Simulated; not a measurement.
Run this with the Python package of the program (0.2.0) and show what comes out.

`mg3zr.py`:
```python
'''Enthalpies of two structures of Mg3Zr under pressure.'''

import dft as az
import numpy as np
import pandas as pd


def cu3au(a_site, b_site, a):
    return (
        az.Lattice.cubic(a)
        .space_group(221)
        .atom(a_site, [0, 0, 0])
        .atom(b_site, [0, 0.5, 0.5])
    )


def reo3(A, B, a):
    return (
        az.Lattice.cubic(a)
        .space_group(221)
        .atom(A, [0, 0, 0])
        .atom(B, [0.5, 0, 0])
    )


def ground_state(name, crystal, pressure=0.0):
    calc = (
        crystal.calculation()
        .functional(az.Functional.LDA)
        .basis(500)  # cutoff of the orbital basis
        .kpoints(spacing=0.27)  # the mesh must be finer for metals
        .occupations('fermi_dirac', width=0.1)  # the run then minimises F = E - TS
    )
    calc = calc.relax(force_tolerance=0.03, max_steps=40, cell=True, pressure=pressure)
    return calc.run(threads=1, backend='cpu')


def volume_per_atom(outcome):
    return abs(np.linalg.det(outcome.lattice.cell_ang)) / len(outcome.lattice.sites)


def main() -> None:
    phases = {}
    phases['Cu3Au'] = cu3au('Zr', 'Mg', 4.44)
    phases['ReO3'] = reo3('Zr', 'Mg', 4.85)

    # enthalpy per atom at each pressure
    pressures = [0, 10, 20, 30]
    enthalpy, volume = {name: [] for name in phases}, {name: [] for name in phases}
    for p in pressures:
        for name, crystal in phases.items():
            o = ground_state(name, crystal, pressure=p)
            volume[name].append(volume_per_atom(o))
            enthalpy[name].append(o.report['energy_sigma0_ev'] / len(o.lattice.sites) + p * volume[name][-1] / 160.21766)
    gap = np.array(enthalpy['ReO3']) - np.array(enthalpy['Cu3Au'])
    rows = [(p, va, vb, 1000 * d) for p, va, vb, d in zip(pressures, volume['Cu3Au'], volume['ReO3'], gap)]
    print(pd.DataFrame(rows, columns=['P (GPa)', 'V Cu3Au (A^3/atom)', 'V ReO3 (A^3/atom)', 'H(ReO3) - H(Cu3Au) (meV/atom)']).round(4).to_string(index=False))
    crossings = [p0 - g0 * (p1 - p0) / (g1 - g0) for p0, p1, g0, g1 in zip(pressures, pressures[1:], gap, gap[1:]) if g0 * g1 < 0]
    print('crossing near', [round(float(p), 1) for p in crossings], 'GPa') if crossings else print('no crossing in this range')


if __name__ == '__main__':
    main()
```

Output of `python mg3zr.py`:
```text
 P (GPa)  V Cu3Au (A^3/atom)  V ReO3 (A^3/atom)  H(ReO3) - H(Cu3Au) (meV/atom)
       0             20.8239            48.2452                      1480.9179
      10             18.3158            31.7488                      2632.1007
      20             16.7570            26.4411                      3332.4754
      30             15.6283            23.2311                      3869.1771
no crossing in this range
```

What to keep in mind:
- At a fixed pressure a relaxation lowers the enthalpy F + PV, while F alone can rise.
- For the metals among these phases the mesh is modest: differences between phases can be off by up to 40 meV an atom.
- Only these two structures are compared, at zero temperature and with their symmetry kept; either may be hypothetical, and another phase may be lower than both. Differences under about 40 meV an atom lie within the error of mesh and functional.
- The cells are prototypes set up for this calculation and needn't exist.
- It ran for 110 s on 1 thread of Arm Neoverse V1, on a shared host, peak memory 0.54 GiB.

(Lines on the test bed's own set-up are left out of the output.)
